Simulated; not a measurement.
## O interstitial in YbSi2

Level of theory: PBE, no spin polarisation, scalar-relativistic; plane waves to 420 eV (PAW set soft_2), k-mesh 3×3×3.

The relaxed host crystal (no gap at this level of theory):

```
Yb Si
1.0
     4.04600    0.00000    0.00000
    -2.02300    3.50394    0.00000
     0.00000    0.00000    3.92780
Yb Si
1 2
Direct
  0.00000 0.00000 0.00000
  0.33333 0.66667 0.50000
  0.66667 0.33333 0.50000
```

Supercell of 24 atoms, rows of the matrix [[0,0,2],[0,-2,0],[2,2,0]] times the cell vectors; O interstitial at (0.000, 0.100, 0.500) in fractions of the cell above. Atoms are relaxed at the host's cell, from a start shaken by 0.05 Å near the defect.

Distances from the added O (Å), by shell of the perfect crystal:

```
shell  perfect crystal  relaxed, charge 0
 2 Si             2.00               1.86
 2 Yb             2.01               2.21
 2 Si             2.37               2.52
 2 Si             2.69               2.89
```

| charge | gap of the cell on the mesh (eV) |
| --- | --- |
| 0 | 0.00 |

Formation energy of the neutral defect: -1.52 eV, taking atoms from and to the elements' standard states (no corrections for gases), so it belongs to those chemical potentials alone.

A negative value doesn't mean that the atoms enter by themselves: with the elements as reservoirs, compounds of them would form first.

Caveats: 4f shell without a U, which puts 4f levels too near the Fermi level; small supercell, so energies and levels can be off by tenths of an eV; one random start near the defect, so other minima are possible; the structure is a trial one, which the measured volume doesn't suit well.

Wall-clock times, where recorded: PBE cell relaxation (2 runs, 3 atoms), 2.2 to 2.4 s each; PBE single point (24 atoms), 5.3 s; PBE relaxation (25 atoms), 2.2 min. They ran on 8 threads of AMD EPYC 7R43 (Zen 3). Launch command: `dft run input.yaml --threads 8 --pin off --max-ram 14336MiB --backend cpu --events-out ev --progress --plain --runs-dir out`. The times give a sense of scale, and aren't a controlled comparison. The machines were shared, and the program was a development build.
